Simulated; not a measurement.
# One slab under several functionals: diamond C (110), 3 layers

All-electron LAPW, scalar-relativistic, no spin–orbit coupling; no spin polarisation. Each functional has its own bulk lattice constant and relaxed 1×1 slab, with 16 to 20 Å of vacuum and a dipole correction.

```
functional  area (Å²)  γ (J/m²)  Φ (eV)  Δd12 (%)
       LDA       8.82      5.83    6.05     -10.5
    PBEsol       8.93      5.51       ?     -10.4
       PBE       9.02      5.07    5.86      -9.5
    r²SCAN       8.96      5.55       ?     -10.0
```

Question: Give the missing entry: row "PBEsol", column "Φ (eV)".

Answer: 5.84.

Question: Give the missing entry: row "r²SCAN", column "Φ (eV)".

Answer: 5.91.

Cost: 12 timed runs behind this took 3.3 s to 2.6 min of wall time each (median 42 s), on 2 threads of various Arm Neoverse and Intel Xeon processors. Shared hosts; development build.
